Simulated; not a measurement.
Theory: DFT PBE, scalar-relativistic, plane waves, PAW. Cutoff 420 eV, Γ-centred meshes of about 0.25 Å⁻¹ or finer for metals and 0.3 Å⁻¹ for insulators (2π included), Gaussian smearing. No spin polarisation.

All energies are static (0 K, no zero-point motion).

Two forms of GaAsSe3 were relaxed alike.

A.

```cif
data_structure
_symmetry_space_group_name_H-M 'R3m:H'
_symmetry_Int_Tables_number 160
_cell_length_a 3.7920
_cell_length_b 3.7920
_cell_length_c 30.0613
_cell_angle_alpha 90.000
_cell_angle_beta 90.000
_cell_angle_gamma 120.000
_cell_volume 374.34
loop_
_atom_site_label
_atom_site_type_symbol
_atom_site_symmetry_multiplicity
_atom_site_Wyckoff_symbol
_atom_site_fract_x
_atom_site_fract_y
_atom_site_fract_z
_atom_site_occupancy
Ga1 Ga 3 a 0.33333 0.66667 0.27352 1
As1 As 3 a 0.33333 0.66667 0.05743 1
Se1 Se 3 a 0.00000 0.00000 0.23191 1
Se2 Se 3 a 0.66667 0.33333 0.10560 1
Se3 Se 3 a 0.66667 0.33333 0.33153 1
```

B.

```cif
data_structure
_symmetry_space_group_name_H-M 'R3m:H'
_symmetry_Int_Tables_number 160
_cell_length_a 3.8780
_cell_length_b 3.8780
_cell_length_c 31.0096
_cell_angle_alpha 90.000
_cell_angle_beta 90.000
_cell_angle_gamma 120.000
_cell_volume 403.88
loop_
_atom_site_label
_atom_site_type_symbol
_atom_site_symmetry_multiplicity
_atom_site_Wyckoff_symbol
_atom_site_fract_x
_atom_site_fract_y
_atom_site_fract_z
_atom_site_occupancy
Ga1 Ga 3 a 0.66667 0.33333 0.14186 1
As1 As 3 a 0.00000 0.00000 0.27099 1
Se1 Se 3 a 0.00000 0.00000 0.10586 1
Se2 Se 3 a 0.66667 0.33333 0.21813 1
Se3 Se 3 a 0.33333 0.66667 0.31750 1
```

Question: Which is lower in energy, and by how much?

Answer: B is lower, by 34 meV/atom. A has space group R3m (No. 160), 25.0 Å³/atom and a gap of 0.48 eV on its mesh; B has space group R3m (No. 160), 26.9 Å³/atom and a gap of 0.68 eV. Counting Se atoms around As and Ga (those within 1.25 times the shortest such distance or 1.15 times the sum of covalent radii, 1.27 where that leaves under three; a plus sign parts nearer from farther groups), A has Ga 3+3, As 6 and B has Ga 4, As 6. Both come from trial cells of a structure search.

No dispersion correction is applied, so the spacing and binding between layers, chains or molecules are poorly described (R3m at 25.0 Å³/atom, R3m at 26.9 Å³/atom), and this can change margins and order among such cells. Kohn–Sham gaps at this level usually fall short of measured ones. Cells relaxed within their symmetry can be saddle points.

Run times: of two of the runs behind this (PBE cell relaxation; inputs of 5 atoms), the shorter took 8.7 min of wall time and the longer 9.6 min, on 4 threads of AMD EPYC 7571. Launch command: `dft run input.yaml --threads 4 --pin off --max-ram 10240MiB --backend cpu --events-out ev --progress --plain --runs-dir out`. The hosts were shared, and the program was a development build.
